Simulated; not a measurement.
Computed with an electronic-structure code, DFT PBE, scalar-relativistic, plane waves, PAW. All cells share a 420 eV cutoff and Γ-centred k meshes spaced about 0.3 Å⁻¹ or finer (0.25 for metals, 2π included). No spin polarisation.

All energies are static (0 K, no zero-point motion).

Compare these two cells of Li2Ge2N3, each relaxed at this level.

A.

Space group Cmc2_1 (No. 36). a = 9.872 Å, b = 5.927 Å, c = 5.925 Å, α = 90.00°, β = 90.00°, γ = 90.00°
| atom | site | symmetry | x | y | z |
| --- | --- | --- | --- | --- | --- |
| Li | 4a | m.. | 0.5000 | 0.9587 | 0.6466 |
| Li | 4a | m.. | 0.5000 | 0.3983 | 0.7568 |
| Ge | 8b | 1 | 0.8145 | 0.8363 | 0.4479 |
| N | 8b | 1 | 0.7983 | 0.8755 | 0.7907 |
| N | 4a | m.. | 0.5000 | 0.2365 | 0.4244 |

B.

Space group P3 (No. 143). a = 5.360 Å, b = 5.360 Å, c = 6.718 Å, α = 90.00°, β = 90.00°, γ = 120.00°
```tsv
atom	site	symmetry	x	y	z
Li	1b	3..	0.3333	0.6667	0.2026
Li	1b	3..	0.3333	0.6667	0.5177
Ge	1c	3..	0.6667	0.3333	0.3075
Ge	1a	3..	0.0000	0.0000	0.3989
N	3d	1	0.3335	0.3388	0.3606
```

Question: Which is lower in energy, and by how much?

Answer: A is lower, by 36 meV/atom. A has space group Cmc2_1 (No. 36), 12.4 Å³/atom and no gap on its mesh; B has space group P3 (No. 143), 23.9 Å³/atom and no gap. Counting N atoms around Ge and Li (those within 1.25 times the shortest such distance or 1.15 times the sum of covalent radii, 1.27 where that leaves under three; a plus sign parts nearer from farther groups; a slash parts the counts of unlike sites), A has Li 2/2+2, Ge 4 and B has Li 3, Ge 3. In A, Li on its first site has 2 N at 2.01–2.11 Å; Ge has 4 N at 1.92–2.05 Å and 2 Li at 2.61–2.67 Å; around N on a site of symmetry 1 lie 3 Ge at 1.92–2.05 Å and 1 Li at 2.01 Å; 2 more sites not described. In B, Li on its first site is surrounded by 3 N at 2.05 Å and 1 Li at 2.12 Å; Ge on its first site is surrounded by 3 N at 1.84 Å; around N lie 2 Ge at 1.82–1.84 Å and 2 Li at 2.05 Å; 2 more sites not described. Both come from trial cells of a structure search, whose lowest cell (Imm2, 11.9 Å³/atom) lies 41 meV/atom below the lower of the two.

No dispersion correction is applied, so the spacing and binding between layers, chains or molecules are poorly described (P3), and this can change margins and order among such cells. In P3 an odd number of electrons in the primitive cell allows no gap without spin; a larger cell or a magnetic state could open one. Cells relaxed within their symmetry can be saddle points. Some candidate types were left out of the draw beforehand, so a known form may be missing.

Run times: 3 of the runs behind this (PBE cell relaxation; inputs of 7 to 14 atoms) took 46 s to 6.9 min of wall time each, on one thread of Arm Neoverse V2. Launch command: `dft run input.yaml --threads 1 --pin off --max-ram 2560MiB --backend cpu --events-out ev --progress --plain --runs-dir out`. The hosts were shared, so the times are rough. The program was a development build.
